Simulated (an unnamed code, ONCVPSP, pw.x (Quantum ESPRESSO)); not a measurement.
pw.x on fcc W: one setting changed

Potential: optimised norm-conserving Vanderbilt (ONCV), ONCVPSP 4.0.1.1 (patched build), PBE; core [Kr] 4d10 4f14, reference 5s2 5p6 5d4 6s2; waves: 5s+6s: rc 1.75 bohr, ncon 3, nbas 7, qcut 5.2 1/bohr, 2 projectors; 5p: rc 1.75 bohr, ncon 4, nbas 7, qcut 9.9 1/bohr, 2 projectors, debl 4 Ha; 5d: rc 2.70 bohr, ncon 5, nbas 10, qcut 6.3 1/bohr, 2 projectors, debl 1.7 Ha; local part: polynomial inside 1.10 bohr (lpopt 5, dvloc0 4 Ha); core correction: none.

The reference run (k-mesh 14³, cutoffs 80/320 Ry, Fermi–Dirac 0.01 Ry, mixing_beta 0.4, conv_thr 1e-9, no spin) gives -3.11 GPa at 16.478 Å³/atom, where all-electron LAPW gives -0.06 GPa. This run, with its own iteration cap, changes ecutrho/ecutwfc to 1, a wrong or extreme entry chosen on purpose.

```
&control
  calculation='scf', prefix='x', pseudo_dir='./', outdir='./tmp', tstress=.true., disk_io='none'
/
&system
  ibrav=0, nat=1, ntyp=1, ecutwfc=80, ecutrho=80, nbnd=15,
  occupations='smearing', smearing='fd', degauss=0.01
/
&electrons
  conv_thr=1e-09, mixing_beta=0.4, electron_maxstep=70
/
ATOMIC_SPECIES
W 1.0 W.UPF
CELL_PARAMETERS angstrom
  0.00000000 2.01972156 2.01972156
  2.01972156 0.00000000 2.01972156
  2.01972156 2.01972156 0.00000000
ATOMIC_POSITIONS crystal
W 0.0000 0.0000 0.0000
K_POINTS automatic
14 14 14 0 0 0
```

```bash
pw.x < W.scf.in > W.scf.out
```

Question: How does the run end?

Answer: It stops with "set_cutoff: ecutrho <= ecutwfc?!?".

```
Error in routine set_cutoff (1):
     ecutrho <= ecutwfc?!?
```

One of the runs behind this, made with ONCVPSP, took 5.5 s (wall time) on one thread of Arm Neoverse V1. Command: `oncvpsp.x < W.dat > W.out`. The host was shared, so the time is rough. The version of Quantum ESPRESSO was 7.5.
